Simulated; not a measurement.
Two free-standing sheets computed with an electronic-structure code: TiGe2N4 (MoSi2N4-type monolayer, relaxed with r2SCAN, a = 3.047 Å); ZrSi2N4 (MoSi2N4-type monolayer, relaxed with r2SCAN, a = 3.041 Å). These are one-electron levels of isolated sheets against the vacuum level; interface dipoles and quasiparticle corrections are left out. All cells are spin-unpolarised, without nuclear motion, and some may be hypothetical.

```csv
level,TiGe2N4 valence top (eV),TiGe2N4 conduction bottom (eV),ZrSi2N4 valence top (eV),ZrSi2N4 conduction bottom (eV)
PBE,-6.05,-5.24,-6.30,-5.31
r2SCAN,-6.37,-5.26,-6.62,-5.25
HSE06,-6.88,-5.03,-7.16,-5.16
PBE0,-7.25,-4.69,-7.54,-4.83
```

Problem. Work out the band offsets of the pair with HSE06.

Solution. Valence offset: -6.88 − (-7.16) = 0.28 eV, with TiGe2N4 on top. Conduction offset: |-5.03 − (-5.16)| = 0.13 eV, with ZrSi2N4 lower.

Problem. Which type of alignment is that, and where do carriers collect?

Solution. Type II: holes collect in TiGe2N4 and electrons in ZrSi2N4, across an interlayer gap of -5.16 − (-6.88) = 1.72 eV. The levels disagree: PBE type II, r2SCAN type I, HSE06 type II, PBE0 type II.

Problem. What is the lattice mismatch?

Solution. (3.041 − 3.047)/3.047 = -0.2 %, small enough for a commensurate stack with little strain.

Problem. Do the edges of TiGe2N4 straddle the water redox levels at pH 0, −4.44 and −5.67 eV?

Solution. The conduction bottom, -5.03 eV, lies 0.59 eV below H⁺/H₂, and the valence top, -6.88 eV, 1.21 eV below O₂/H₂O: no.

The runs are scalar-relativistic, without spin-orbit coupling.

The meshes of the hybrids are coarse, so their gaps aren't converged to the digits shown.

Wall times with 7 atoms in the input: PBE band structure (2 runs), 5.6 to 5.7 s each; r2SCAN single point (2 runs), 11 to 12 s each; PBE relaxation (2 runs), 25 to 30 s each; r2SCAN relaxation (2 runs), 39 s each; HSE06 single point (2 runs), 95 s to 1.7 min each; PBE0 single point (2 runs), 96 s to 1.7 min each. They ran on 4 threads of Arm Neoverse V1 or Arm Neoverse V2. This isn't a like-for-like benchmark. The hosts were shared with other jobs. The program was a development build.
